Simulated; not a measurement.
Geometry optimisation: input, command and trajectory.

```yaml
crystal:
  lattice:
    - [0.0, 2.856390609, 2.856390609]
    - [2.856390609, 0.0, 2.856390609]
    - [2.856390609, 2.856390609, 0.0]
  atoms:
    - { symbol: Li, position: [0.0, 0.0, 0.0] }
    - { symbol: Pb, position: [0.75, 0.75, 0.75] }
basis:
  ecutwfc: 420
kpoints:
  mp_grid: { grid: [6, 6, 6] }
hamiltonian:
  xc: pbe
scf:
  occupations: { method: gaussian, width: 0.1 }
  lower_state_search: "off"
output:
  forces: true
  stress: true
  eigenvalues: true
relax:
  adjacent_minimum: "off"
  f_tol: 0.04
  max_steps: 70
  cell: { stress_tol: 0.4 }
```

```bash
dft run input.yaml --threads 1 --pin off --max-ram 2560MiB --backend cpu --events-out ev --progress --plain --runs-dir out
```

Computed with DFT PBE, scalar-relativistic, plane waves, PAW.

Of 5 frames 5 are shown, positions in Å and forces in eV/Å; the SCF threshold varies from step to step. Steps run on the plane waves of an earlier cell, with a Pulay correction in the pressure. The basis is chosen afresh for the last frame, the zero of the energies, and at times for earlier ones too; energy and pressure step there, also at an unchanged geometry.

```xyz
2
Lattice="0.0000 2.8564 2.8564 2.8564 0.0000 2.8564 2.8564 2.8564 0.0000" Properties=species:S:1:pos:R:3:forces:R:3 pbc="T T T" step=1 free_energy_over_end_meV_per_atom=162.58 pressure_GPa=8.61
Li    0.0000    0.0000    0.0000    0.0000    0.0000    0.0000
Pb    4.2846    4.2846    4.2846    0.0000    0.0000    0.0000
2
Lattice="0.0000 2.9956 2.9956 2.9956 0.0000 2.9956 2.9956 2.9956 0.0000" Properties=species:S:1:pos:R:3:forces:R:3 pbc="T T T" step=2 free_energy_over_end_meV_per_atom=37.47 pressure_GPa=3.21
Li    0.0000    0.0000    0.0000    0.0000    0.0000    0.0000
Pb    4.4935    4.4935    4.4935    0.0000    0.0000    0.0000
2
Lattice="0.0000 3.0925 3.0925 3.0925 0.0000 3.0925 3.0925 3.0925 0.0000" Properties=species:S:1:pos:R:3:forces:R:3 pbc="T T T" step=3 free_energy_over_end_meV_per_atom=4.67 pressure_GPa=0.88
Li    0.0000    0.0000    0.0000    0.0000    0.0000    0.0000
Pb    4.6387    4.6387    4.6387    0.0000    0.0000    0.0000
2
Lattice="0.0000 3.1450 3.1450 3.1450 0.0000 3.1450 3.1450 3.1450 0.0000" Properties=species:S:1:pos:R:3:forces:R:3 pbc="T T T" step=4 free_energy_over_end_meV_per_atom=1.05 pressure_GPa=-0.07
Li    0.0000    0.0000    0.0000    0.0000    0.0000    0.0000
Pb    4.7175    4.7175    4.7175    0.0000    0.0000    0.0000
2
Lattice="0.0000 3.1450 3.1450 3.1450 0.0000 3.1450 3.1450 3.1450 0.0000" Properties=species:S:1:pos:R:3:forces:R:3 pbc="T T T" step=5 free_energy_over_end_meV_per_atom=0.00 pressure_GPa=0.00
Li    0.0000    0.0000    0.0000    0.0000    0.0000    0.0000
Pb    4.7175    4.7175    4.7175    0.0000    0.0000    0.0000
```

The start puts this composition into another compound's structure type, which needn't suit it. The cell swells from 23.3 to 31.1 Å³ an atom, so the end can be far from any stable crystal. At the end the space group is F-43m (tolerance 0.05 Å).

Time: 7.5 s on 1 thread of Intel(R) Xeon(R) Platinum 8488C (Sapphire Rapids) (shared host), peak memory 0.36 GiB.

The k mesh is coarse. Spin–orbit coupling is left out, which can shift energies with elements as heavy as these.